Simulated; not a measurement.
Level of theory: DFT PBE, scalar-relativistic, plane waves, PAW. All cells share a 420 eV cutoff and Γ-centred k meshes spaced at most about 0.3 Å⁻¹ (about 0.25 or finer for metals, 2π included). No spin polarisation.

Each guess is relaxed in cell and atoms at zero pressure, on a coarse mesh first where it starts far from rest and then on a converged one. The steps can't lower the symmetry of the start, but it can rise. Energies are static (0 K, no zero-point motion).

Two unrelaxed guesses for CsAs3:

A.

```yaml
crystal:
  lattice:
    - [3.25992, 1.88212, 7.60506]
    - [-3.25992, 1.88212, 7.60506]
    - [0.00000, -3.76423, 7.60506]
  atoms:
    - { symbol: Cs, position: [0.50000, 0.50000, 0.50000] }
    - { symbol: As, position: [0.84622, 0.84622, 0.84622] }
    - { symbol: As, position: [0.15378, 0.15378, 0.15378] }
    - { symbol: As, position: [0.00000, 0.00000, 0.00000] }
```

B.

```yaml
crystal:
  lattice:
    - [-1.93063, 2.69662, 5.45916]
    - [1.93063, -2.69662, 5.45916]
    - [1.93063, 2.69662, -5.45916]
  atoms:
    - { symbol: Cs, position: [0.50000, 0.00000, 0.50000] }
    - { symbol: As, position: [0.75659, 0.75659, 0.00000] }
    - { symbol: As, position: [0.24341, 0.24341, 0.00000] }
    - { symbol: As, position: [0.00000, 0.50000, 0.50000] }
```

Question: Do they relax into the same structure? If not, which is lower?

Answer: No. B ends lower, by 32 meV/atom. A: R-3m at 70.0 Å³/atom → R-3m at 54.2 Å³/atom; B: Immm at 28.4 Å³/atom → Immm at 30.3 Å³/atom. Counting As atoms around Cs (those within 1.25 times the shortest such distance or 1.15 times the sum of covalent radii, 1.27 where that leaves under three), the end of A has Cs 6 and the end of B has Cs 12. The end of A holds As–As units of three or more atoms (shortest 2.20 Å); the end of B holds As–As chains (shortest 2.54 Å). End of A. Conventional cell: a = 6.437 Å, c = 18.131 Å. Around Cs lie 6 As at 3.81 Å and 6 As at 4.79 Å; As on a site of symmetry 3m is surrounded by 1 As at 2.20 Å and 3 Cs at 3.81 Å; around As on a site of symmetry -3m lie 2 As at 2.20 Å and 6 Cs at 4.79 Å. End of B. Conventional cell: a = 3.466 Å, b = 6.738 Å, c = 10.395 Å. Cs is surrounded by 2 Cs at 3.47 Å and 12 As at 3.76–3.85 Å; As on a site of symmetry mm2 has 2 As at 2.54 Å, 2 As at 3.47 Å, 1 As at 3.72 Å and 4 Cs at 3.76–3.85 Å; As on a site of symmetry mmm is surrounded by 4 As at 2.54 Å, 2 As at 3.47 Å and 4 Cs at 3.79 Å.

Ends held by symmetry can be saddle points. Neither end is the lowest form computed: that has the Ni3Sn (D0_19) type, space group P6_3/mmc (No. 194) and lies 152 meV/atom below the better end. Even the lowest of the cells shown lies +0.12 eV/atom against the elements. Some candidate types were left out of the draw beforehand, so a known form may be missing.
